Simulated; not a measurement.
**LaP (rocksalt): zero-pressure volume and bulk modulus with revPBE**

An exercise on one series of results from a longer session: the logs are not shown, and one member is left open.

Method: DFT revPBE, scalar-relativistic, plane waves, PAW.

**The system as given**

It takes space group Fm-3m (No. 225, cubic). The conventional cell has a = 6.025 Å, b = 6.025 Å, c = 6.025 Å, α = 90.00°, β = 90.00°, γ = 90.00°. Around La (site symmetry m-3m) lie 6 P at 3.01 Å. P (site symmetry m-3m) is surrounded by 6 La at 3.01 Å.

Structure file:

```cif
data_structure
_symmetry_space_group_name_H-M 'Fm-3m'
_symmetry_Int_Tables_number 225
_cell_length_a 6.0250
_cell_length_b 6.0250
_cell_length_c 6.0250
_cell_angle_alpha 90.000
_cell_angle_beta 90.000
_cell_angle_gamma 90.000
_cell_volume 218.71
loop_
_atom_site_label
_atom_site_type_symbol
_atom_site_symmetry_multiplicity
_atom_site_Wyckoff_symbol
_atom_site_fract_x
_atom_site_fract_y
_atom_site_fract_z
_atom_site_occupancy
La1 La 4 b 0.50000 0.00000 0.00000 1
P1 P 4 a 0.00000 0.00000 0.00000 1
```

An earlier run on this cell at PBE gave 1.07 GPa at 27.339 Å³/atom (8×8×8 mesh), a metal on this mesh.

Set-up of the first run:

The input, input.yaml:

```yaml
crystal:
  lattice:
    - [0.0, 3.0124996987, 3.0124996987]
    - [3.0124996987, 0.0, 3.0124996987]
    - [3.0124996987, 3.0124996987, 0.0]
  atoms:
    - { symbol: La, position: [0.5, 0.5, 0.5] }
    - { symbol: P, position: [0.0, 0.0, 0.0] }
basis:
  ecutwfc: 420
  ecutrho_ratio: 4
kpoints:
  mp_grid: { grid: [8, 8, 8] }
hamiltonian:
  xc: revpbe
scf:
  occupations: { method: gaussian, width: 0.05 }
output:
  forces: true
  stress: true
  eigenvalues: true
```

Command:

```console
$ dft run input.yaml --threads 4 --pin off --max-ram 6144MiB --backend cpu --events-out ev --progress --plain --runs-dir out
```

Among the steps run: At the given cell; Stepping to 27.759 Å³/atom; Stepping to 28.211 Å³/atom; Volume × 0.98 of the new zero; Volume × 1.02 of the new zero; Volume × 0.96 of the new zero; Volume × 1.04 of the new zero.

One of the session's tables, all rows but one given; the rest of the session is left out.

It belongs to the step «Energy and pressure against volume». 

| volume (Å³/atom) | energy (meV/atom) | pressure (GPa) |
| --- | --- | --- |
| 27.083 | 10.32 | 3.06 |
| 27.647 | ? | ? |
| 28.211 | 0.00 | 0.00 |
| 28.776 | 2.37 | -1.31 |
| 29.340 | 9.09 | -2.49 |

Estimate the missing values for volume (Å³/atom) = 27.647.

Worked estimate for «energy (meV/atom)». A straight line through the neighbours (27.083, 10.32) and (28.211, 0.00) gives 10.32 + (0.00 − 10.32) × (27.647 − 27.083) / (28.211 − 27.083) = 5.16; a parabola fitted to 3 rows on both sides gives 2.65.

**Answer.** energy (meV/atom): 2.46; pressure (GPa): 1.45. In «energy (meV/atom)» the line misses by +2.70 and the parabola by +0.19.

Wall-clock times with 2 atoms in the input, where recorded: PBE single point, 0.51 s; revPBE single point (7 runs), 0.6 to 0.63 s each. They ran on 4 threads of Arm Neoverse V1. The times give a sense of scale, and aren't a controlled comparison. The hosts were shared, and the program was a development build.
